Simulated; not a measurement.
Theory: DFT PBE, scalar-relativistic, plane waves, PAW. All cells share a 420 eV cutoff and Γ-centred k meshes spaced at most about 0.3 Å⁻¹ (2π included). No spin polarisation in the final relaxations.

Temperature and zero-point effects are left out.

Compare these two cells of Mg3CdS4, each relaxed at this level.

A.

```xyz
8
Lattice="4.0769 0.0000 0.0000 0.0000 4.0769 0.0000 0.0000 0.0000 11.4600" Properties=species:S:1:pos:R:3 pbc="T T T"
Mg    0.0000    0.0000    0.0000
Mg    2.0385    2.0385    2.8010
Mg    2.0385    2.0385    8.6589
Cd    0.0000    0.0000    5.7300
S     2.0385    0.0000    4.1883
S     0.0000    2.0385    7.2717
S     2.0385    0.0000   10.0595
S     0.0000    2.0385    1.4004
```

B.

```xyz
8
Lattice="5.3135 0.0000 0.0000 0.0000 5.3135 0.0000 0.0000 0.0000 5.3135" Properties=species:S:1:pos:R:3 pbc="T T T"
Mg    2.6567    0.0000    2.6567
Mg    2.6567    2.6567    0.0000
Mg    0.0000    2.6567    2.6567
Cd    0.0000    0.0000    0.0000
S     0.0000    2.6567    0.0000
S     2.6567    2.6567    2.6567
S     0.0000    0.0000    2.6567
S     2.6567    0.0000    0.0000
```

Problem. Which is lower in energy, and by how much?

Solution. A is lower, by 44 meV/atom. A has Mg and Cd ordered on zinc blende sites, space group P-4m2 (No. 115), 23.8 Å³/atom and a gap of 2.53 eV on its mesh; B has Mg and Cd ordered on rock salt sites, space group Pm-3m (No. 221), 18.8 Å³/atom and a gap of 0.52 eV. Counting S atoms around Cd and Mg (those within 1.25 times the shortest such distance or 1.15 times the sum of covalent radii), A has Mg 4, Cd 4 and B has Mg 6, Cd 6. The lower one is the more open, so pressure narrows the difference. Both come from invented guesses.

Kohn–Sham gaps at this level usually fall short of measured ones. Cells relaxed within their symmetry can be saddle points.

The preference for A reflects a competition between the two cations. Cd favours tetrahedral sulfur coordination, as in CdS itself, where covalent Cd 5s/5p–S 3p bonding offsets the Madelung energy lost in the more open structure. The more ionic MgS adopts rock salt, so a tetrahedral ground state at this Mg-rich composition is not obvious. Size mismatch probably adds to the 44 meV/atom: symmetry in B fixes every Mg–S and Cd–S contact at 2.6567 Å, whereas sulfur displacements in A give Cd longer bonds than Mg. PBE's tendency to favour open structures may also enlarge the difference.

The drop in gap from 2.53 to 0.52 eV fits the change in coordination. In octahedral surroundings, Cd 4d–S 3p repulsion is symmetry-forbidden at the rock salt zone centre but pushes the valence band up elsewhere, while the conduction-band edge probably retains Cd 5s character. The comparison ranks these two ordered cells only, and leaves open whether either survives separation into MgS and CdS.

Of two of the runs behind this (PBE cell relaxation; inputs of 8 atoms), the shorter took 61 s of wall time and the longer 1.7 min, on one thread of Intel Xeon at 2.5 GHz (Skylake/Cascade Lake). Launch command: `dft run input.yaml --threads 1 --pin off --max-ram 2560MiB --backend cpu --events-out ev --progress --plain --runs-dir out`. The hosts were shared with other jobs. The program was a development build.
